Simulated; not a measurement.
K₂Te built on the antifluorite prototype, relaxed with r2SCAN, was run in a plane-wave code under altered settings. All numbers are computed, without spin polarisation but where a row says otherwise.

```yaml
crystal:
  lattice:
    - [0.00000, 4.09087, 4.09087]
    - [4.09087, 0.00000, 4.09087]
    - [4.09087, 4.09087, 0.00000]
  atoms:
    - { symbol: Te, position: [0.00000, 0.00000, 0.00000] }
    - { symbol: K, position: [0.25000, 0.25000, 0.25000] }
    - { symbol: K, position: [0.75000, 0.75000, 0.75000] }
```

The base run's other keys:
```yaml
kpoints:
  mp_grid: { grid: [2, 2, 2] }
hamiltonian:
  xc: hse06
scf:
  occupations: { method: fixed }
  n_extra_bands: 4
```

It takes 10 iterations with 2685 plane waves at 420 eV and 3 k points, and leaves a mean stress of +0.19 GPa. The gap over this mesh is 2.953 eV. It ran on 4 threads of Arm Neoverse N1 (shared host).

Outcomes, with energy and stress as changes against the base:

| setting | outcome | ΔF (meV/atom) | Δ mean stress (GPa) | gap on the mesh (eV) | iterations | wall time |
| --- | --- | --- | --- | --- | --- | --- |
| scf.exx.ecutfock_ratio: 4 | converged | 0.0 | 0.0 | 2.953 | 10 | 7.3 s |
| PBE hybrid, exx coeff 0.35, omega 0.5 1/Å | converged | – | 0.0 | 2.636 | 10 | 8 s |
| PBE hybrid, exx coeff 0.2, omega 0.1 1/Å | converged | – | 0.0 | 3.051 | 10 | 7.5 s |
| PBE hybrid, exx coeff 0.75, omega 0.2078 1/Å | converged | – | -0.4 | 4.648 | 17 | 9.6 s |
| scf.mixing.preconditioner: none | converged | 0.0 | 0.0 | 2.953 | 10 | 7.6 s |

A dash marks a value that wasn't obtained or can't be compared. Stress is positive in compression. The base took 7.4 s. The base's mesh is coarse for a hybrid, so its own values aren't converged.

- PBE hybrid, exx coeff 0.35, omega 0.5 1/Å. That is 35 % exact exchange, screened with ω = 0.5 1/Å, against HSE06's 25 % screened at 0.208 1/Å. The mean stress moves by 0.0 GPa and the gap on the mesh by -0.317 eV (to 2.636). Totals of different functionals aren't comparable.
- PBE hybrid, exx coeff 0.2, omega 0.1 1/Å. That is 20 % exact exchange, screened with ω = 0.1 1/Å, against HSE06's 25 % screened at 0.208 1/Å. The mean stress moves by 0.0 GPa and the gap on the mesh by +0.098 eV (to 3.051). Totals of different functionals aren't comparable. The program warns that on this mesh the truncation of the exchange isn't bounded, so part of the change can be an error of the mesh.
- PBE hybrid, exx coeff 0.75, omega 0.2078 1/Å. That is 75 % exact exchange, screened with ω = 0.2078 1/Å, against HSE06's 25 % screened at 0.208 1/Å. The mean stress moves by -0.4 GPa and the gap on the mesh by +1.695 eV (to 4.648). Totals of different functionals aren't comparable. The program warns that on this mesh the truncation of the exchange isn't bounded, so part of the change can be an error of the mesh.

Within 1 meV an atom, 0.1 GPa and 0.005 eV of the base stay: scf.exx.ecutfock_ratio: 4; scf.mixing.preconditioner: none.

No spin-orbit coupling is included; it can move band edges with weight on the heavy atoms by tenths of an eV.

The program warns that its thresholds are loose for a hybrid's stress.

The meshes of the hybrids are coarse, so their gaps aren't converged to the digits shown.
